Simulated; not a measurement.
All numbers below come from DFT PBE, scalar-relativistic, plane waves, PAW. Cutoff 420 eV, Γ-centred meshes of about 0.25 Å⁻¹ or finer for metals and 0.3 Å⁻¹ for insulators (2π included), Gaussian smearing. No spin polarisation.

Temperature and zero-point effects are left out.

Compare these two cells of Sn3S5, each relaxed at this level.

A.

```
CELL_PARAMETERS angstrom
5.67630 0.00000 0.00000
0.00000 5.67630 0.00000
0.00000 0.00000 5.67630
ATOMIC_POSITIONS crystal
Sn 0.50000 0.00000 0.50000
Sn 0.50000 0.50000 0.00000
Sn 0.00000 0.50000 0.50000
S 0.00000 0.50000 0.00000
S 0.00000 0.00000 0.50000
S 0.50000 0.00000 0.00000
S 0.00000 0.00000 0.00000
S 0.50000 0.50000 0.50000
```

B.

```
CELL_PARAMETERS angstrom
3.84542 0.00000 0.00000
0.00000 3.84542 0.00000
0.00000 0.00000 13.75299
ATOMIC_POSITIONS crystal
Sn 0.50000 0.50000 0.21262
Sn 0.50000 0.50000 0.78738
Sn 0.00000 0.00000 0.50000
S 0.00000 0.00000 0.17023
S 0.00000 0.00000 0.82977
S 0.00000 0.00000 0.00000
S 0.50000 0.50000 0.39243
S 0.50000 0.50000 0.60757
```

Question: Which is lower in energy, and by how much?

Answer: A is lower, by 7 meV/atom. A has space group Pm-3m (No. 221), 22.9 Å³/atom and no gap on its mesh; B has space group P4/mmm (No. 123), 25.4 Å³/atom and no gap. Counting S atoms around Sn (those within 1.25 times the shortest such distance or 1.15 times the sum of covalent radii; a plus sign parts nearer from farther groups; the shortest distance is added where it is long for a bond; a slash parts the counts of unlike sites), A has Sn 6 and B has Sn 1+4/8 from 3.1 Å. B holds S–S units of three or more atoms (shortest 2.34 Å); in A the shortest S–S distance is 2.84 Å. The denser one is the lower, and pressure would at first widen the difference. In A, Sn is surrounded by 6 S at 2.84 Å; around S on a site of symmetry 4/mmm lie 2 S at 2.84 Å and 4 Sn at 2.84 Å; S on a site of symmetry m-3m is surrounded by 6 S at 2.84 Å; 1 more site not described. In B, around Sn on a site of symmetry 4mm lie 1 S at 2.47 Å and 4 S at 2.78 Å; Sn on a site of symmetry 4/mmm is surrounded by 8 S at 3.10 Å; around S on a site of symmetry 4mm lie 1 S at 2.34 Å and 4 Sn at 2.78 Å; 2 more sites not described. Both come from trial cells of a structure search, whose lowest cell (P1, 34.2 Å³/atom) lies 39 meV/atom below the lower of the two.

For metals, differences of a few meV/atom aren't resolved. Cells relaxed within their symmetry can be saddle points. Some structure types and database cells were kept out of the candidates from the start, so a known form may be missing.

Time and hardware: 3 of the runs behind this (PBE cell relaxation; inputs of 8 atoms) needed 75 s to 2.6 min of wall time each, on 1 to 4 threads of Intel Xeon Platinum 8259CL (Skylake/Cascade Lake). Launch command of the longest: `dft run input.yaml --threads 4 --pin off --max-ram 10240MiB --backend cpu --events-out ev --progress --plain --runs-dir out`. The hosts were shared, and the program was a development build.
